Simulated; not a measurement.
Level of theory: DFT PBE, scalar-relativistic, plane waves, PAW. All cells share a 420 eV cutoff and Γ-centred k meshes spaced about 0.3 Å⁻¹ or finer (0.25 for metals, 2π included). No spin polarisation.

All energies are static (0 K, no zero-point motion).

Two relaxed structures of Ta5Si:

A.

```
Ta Si
1.0
     3.37167    0.00000    0.00000
     0.00000    3.37167    0.00000
     0.00000    0.00000    9.17216
Ta Si
5 1
Direct
  0.50000 0.50000 0.15092
  0.00000 0.00000 0.32058
  0.50000 0.50000 0.84908
  0.00000 0.00000 0.67942
  0.50000 0.50000 0.50000
  0.00000 0.00000 0.00000
```

B.

```
Ta Si
1.0
     4.63917    0.00000    0.00000
    -2.31958    4.01764    0.00000
     0.00000    0.00000    5.60015
Ta Si
5 1
Direct
  0.00000 0.00000 0.50000
  0.66667 0.33333 0.67530
  0.66667 0.33333 0.17396
  0.33333 0.66667 0.32470
  0.33333 0.66667 0.82604
  0.00000 0.00000 0.00000
```

**Question.** Which placement of the atoms is lower in energy, and by how much?

**Answer.** A is lower, by 132 meV/atom. The two share one framework of sites and differ in which element sits where. A has space group P4/mmm (No. 123), 17.4 Å³/atom and no gap on its mesh; B has Ta and Si ordered on bcc sites, space group P-3m1 (No. 164), 17.4 Å³/atom and no gap. Counting Ta atoms around Si (those within 1.25 times the shortest such distance or 1.15 times the sum of covalent radii; a plus sign parts nearer from farther groups), A has Si 10 and B has Si 8+6. In A, around Ta on a site of symmetry 4mm lie 4 Si at 2.76 Å, 5 Ta at 2.77–2.85 Å, 1 Ta at 3.20 Å and 4 Ta at 3.37 Å; around Ta on a second site of symmetry 4mm lie 8 Ta at 2.85–2.90 Å, 1 Si at 2.94 Å and 5 Ta at 3.29–3.37 Å; around Si lie 8 Ta at 2.76 Å, 2 Ta at 2.94 Å and 4 Si at 3.37 Å; 1 more site not described. In B, around Ta on a site of symmetry -3m lie 2 Si at 2.80 Å, 6 Ta at 2.85 Å and 6 Ta at 3.24 Å; around Ta on a site of symmetry 3m lie 8 Ta at 2.79–2.85 Å, 3 Si at 3.24 Å and 3 Ta at 3.32 Å; Si is surrounded by 8 Ta at 2.80–2.85 Å and 6 Ta at 3.24 Å; 1 more site not described. Both come from trial cells of a structure search.

Spin–orbit coupling, which can matter for Ta, is left out. With atoms moved at random, A came back. B had no clear such test and can be a saddle point.

Wall times, where recorded: PBE cell relaxation (2 runs, 6 atoms), 64 to 72 s each on one thread; PBE phonon run, 5.3 min on 3 threads. They ran on Intel Xeon Platinum 8488C (Sapphire Rapids). Launch command of the longest: `dft run input.yaml --threads 3 --pin off --max-ram 7680MiB --backend cpu --events-out ev --progress --plain --runs-dir out`. This isn't a like-for-like benchmark. The hosts were shared with other jobs. The program was a development build.
